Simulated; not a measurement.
# Pressure against volume in BiSb4

The structure comes from a generated guess, relaxed at this level; another structure or a mixture of phases may lie lower.

Computed with DFT PBE, scalar-relativistic, plane waves, PAW. Plane waves to 420 eV, a 12×12×12 mesh through Γ for the 5-atom cell and 0.10 eV Gaussian smearing; no spin polarisation.

```
CELL_PARAMETERS angstrom
2.22029 1.28188 9.10488
-2.22029 1.28188 9.10488
0.00000 -2.56377 9.10488
ATOMIC_POSITIONS crystal
Sb 0.40299 0.40299 0.40299
Sb 0.80071 0.80071 0.80071
Sb 0.19929 0.19929 0.19929
Sb 0.59701 0.59701 0.59701
Bi 0.00000 0.00000 0.00000
```

The cell was set to several volumes, with shape and atoms relaxed at each where symmetry leaves them free. Pressure is positive in compression, and energies count from the lowest row. No row has a gap on its mesh.

```csv
row,V (Å³/atom),P (GPa),ΔE (meV/atom)
1,27.365,9.08,93.7
2,28.298,?,?
3,29.231,3.78,20.7
4,30.164,1.73,4.9
5,31.097,0.00,0.0
6,32.030,-1.47,4.5
7,32.962,-2.70,16.8
8,34.206,-4.05,43.2
```

**Question.** Find B = −V·ΔP/ΔV from rows 4 and 6 and from rows 1 and 3, and from the two its slope B′ and its value B0 at zero pressure.

**Answer.** Rows 4 and 6 give −(30.164 + 32.030)/2 × (-1.47 − (1.73))/(32.030 − 30.164) = 53.3 GPa at a mean pressure of 0.13 GPa. Rows 1 and 3 give −(27.365 + 29.231)/2 × (3.78 − (9.08))/(29.231 − 27.365) = 80.4 GPa at a mean pressure of 6.43 GPa. So B′ = (80.4 − 53.3)/(6.43 − (0.13)) = 4.30 and B0 = 53.3 − 4.30 × (0.13) = 52.7 GPa. A third-order Birch–Murnaghan fit to all the energies gives B0 = 53.0 GPa and B′ = 4.6.

**Question.** Estimate the pressure and energy of row 2.

**Answer.** From row 5, V0 = 31.097 × (1 + (0.00)/52.7) = 31.097 Å³/atom. Murnaghan's form P = (B0/B′)·[(V0/V)^B′ − 1] gives (52.7/4.30) × [(31.097/28.298)^4.30 − 1] = 6.13 GPa; the computed pressure is 6.20 GPa, so the estimate is off by -0.07 GPa. The work of compression from row 3, with the mean of the two pressures, gives ΔE = 20.7 + (6.13 + 3.78)/2 × (29.231 − 28.298)/160.2 × 1000 = 49.6 meV/atom (1 eV/Å³ = 160.2 GPa); the computed value is 49.5 meV/atom.

Spin–orbit coupling, which can matter for Bi and Sb, is left out. All volumes keep the k mesh of the relaxed cell. A structure relaxed within its symmetry needn't be a true minimum.

Time and hardware: 9 of the runs behind this (inputs of 5 atoms; 1 unconverged or failed) lasted 96 s to 4.5 min of wall time each (median 2.5 min), on one thread of Arm Neoverse V2. Among them: PBE fixed-volume relaxation (7 runs), 2.1 to 3.6 min each; PBE cell relaxation, 4.5 min. Launch command: `dft run input.yaml --threads 1 --pin off --max-ram 2560MiB --backend cpu --events-out ev --progress --plain --runs-dir out`. Each time covers all that its run computed. The hosts were shared, and the program was a development build.
